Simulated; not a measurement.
Computed with DFT PBE, scalar-relativistic, plane waves, PAW. Settings: cutoff 420 eV, Γ-centred meshes spaced at most about 0.3 Å⁻¹, and about 0.25 Å⁻¹ or finer for metals (2π included), Gaussian smearing. No spin polarisation.

All energies are static (0 K, no zero-point motion).

Question: Which of these relaxed structures of InGa₃As₂ is the lowest in energy?
A.

```xyz
6
Lattice="6.4907 0.0000 0.0000 -3.2453 5.6211 0.0000 0.0000 0.0000 3.8736" Properties=species:S:1:pos:R:3 pbc="T T T"
In    0.0000    0.0000    0.0000
Ga    3.2453    0.0000    1.9368
Ga    1.6227    2.8105    1.9368
Ga   -1.6227    2.8105    1.9368
As    0.0000    3.7474    0.0000
As    3.2453    1.8737    0.0000
```

B.

```xyz
6
Lattice="2.6163 1.5105 5.8223 -2.6163 1.5105 5.8223 0.0000 -3.0211 5.8223" Properties=species:S:1:pos:R:3 pbc="T T T"
In    0.0000    0.0000    8.7335
Ga   -1.3082   -0.7553    5.8223
Ga    1.3082   -0.7553    5.8223
Ga    0.0000    1.5105    5.8223
As    0.0000    0.0000   14.2278
As    0.0000    0.0000    3.2391
```

Answer: A. The other, B, lies 140 meV/atom higher. Forms: A P6/mmm; B R-3m. Counting As atoms around Ga and In (those within 1.25 times the shortest such distance or 1.15 times the sum of covalent radii, 1.27 where that leaves under three; the shortest distance is added where it exceeds 1.18 times the sum of covalent radii): A has In 6 from 3.7 Å, Ga 4; B has In 6, Ga 2 from 3.0 Å. Both come from invented guesses. Even the lowest of the cells shown lies +0.11 eV/atom against the elements.

Cells relaxed within their symmetry can be saddle points. Some types were kept out of the candidates beforehand, so the set may lack a known form.
